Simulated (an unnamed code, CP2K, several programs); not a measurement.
Energy against volume for Sr2TeSe, ordered on the rocksalt lattice (R-3m) with 4 atoms a cell, at fixed shape and fractional coordinates, computed by several methods (PBE and r2SCAN, where shown, with plane waves in the unnamed code); the cell shown is that of r2SCAN. With free coordinates or axes held, a curve is too stiff, and on another method's shape its minimum isn't the method's own volume. Space group R-3m (No. 166), trigonal; conventional cell a = 4.583 Å, c = 22.536 Å, 34.16 Å³ an atom. Se is surrounded by 6 Sr at 3.18 Å; Te is surrounded by 6 Sr at 3.31 Å; Sr is surrounded by 3 Se at 3.18 Å and 3 Te at 3.31 Å. Spin-unpolarised throughout. Whether this structure exists isn't addressed. Energies count from each curve's lowest point; fits are third-order Birch-Murnaghan.

```yaml
crystal:
  lattice:
    - [2.29154, 1.32302, 7.51211]
    - [-2.29154, 1.32302, 7.51211]
    - [0.00000, -2.64604, 7.51211]
  atoms:
    - { symbol: Se, position: [0.00000, 0.00000, 0.00000] }
    - { symbol: Te, position: [0.50000, 0.50000, 0.50000] }
    - { symbol: Sr, position: [0.25504, 0.25504, 0.25504] }
    - { symbol: Sr, position: [0.74496, 0.74496, 0.74496] }
```

Problem. r2SCAN, on the shape of its own relaxed cell, gives
```
V (Å³/atom)  E (meV/atom)
     32.113         16.84
     33.137          3.98
     34.162          0.00
     35.187          3.60
     36.212         13.67
```
What equilibrium volume and bulk modulus follow?

Solution. V₀ = 34.16 Å³ an atom and B₀ = 39 GPa.

Problem. PBE/DZVP (CP2K), on the shape of the cell shown, gives
```
V (Å³/atom)  E (meV/atom)
     30.063         87.93
     32.113         23.14
     34.162          0.00
     36.212          7.23
     38.262         36.60
```
What equilibrium volume and bulk modulus follow?

Solution. V₀ = 34.61 Å³ an atom and B₀ = 37 GPa.

PBE/SZV (CP2K), on the shape of the cell shown:
```csv
V (Å³/atom),E (meV/atom)
30.063,278.27
32.113,138.23
34.162,54.69
36.212,12.33
38.262,0.00
```
The lowest point is an end point, so the minimum isn't bracketed.

Problem. PBE, on the shape of its own relaxed cell, gives
```csv
V (Å³/atom),E (meV/atom)
32.365,15.70
33.398,3.72
34.431,0.00
35.464,3.34
36.497,12.70
```
What equilibrium volume and bulk modulus follow?

Solution. V₀ = 34.43 Å³ an atom and B₀ = 36 GPa.

light PBE (260 eV, its own mesh), on the shape of the cell shown:

| V (Å³/atom) | E (meV/atom) |
| --- | --- |
| 31.429 | 50.67 |
| 32.796 | 18.44 |
| 34.162 | 15.24 |
| 35.529 | 0.00 |
| 36.895 | 6.56 |
| 38.262 | 22.71 |

The points scatter about a smooth fit, as a low cutoff and a light mesh can make them, so no fit is quoted.

Wall time of the runs with 4 atoms in the input, where recorded: PBE single point in the unnamed code (11 runs), 0.64 to 5.1 s each; r2SCAN single point in the unnamed code (5 runs), 9.8 to 11 s each. They ran on 2 threads of Arm Neoverse V1. The times give a sense of scale, and aren't a controlled comparison. The hosts were shared, and the unnamed code was a development build.
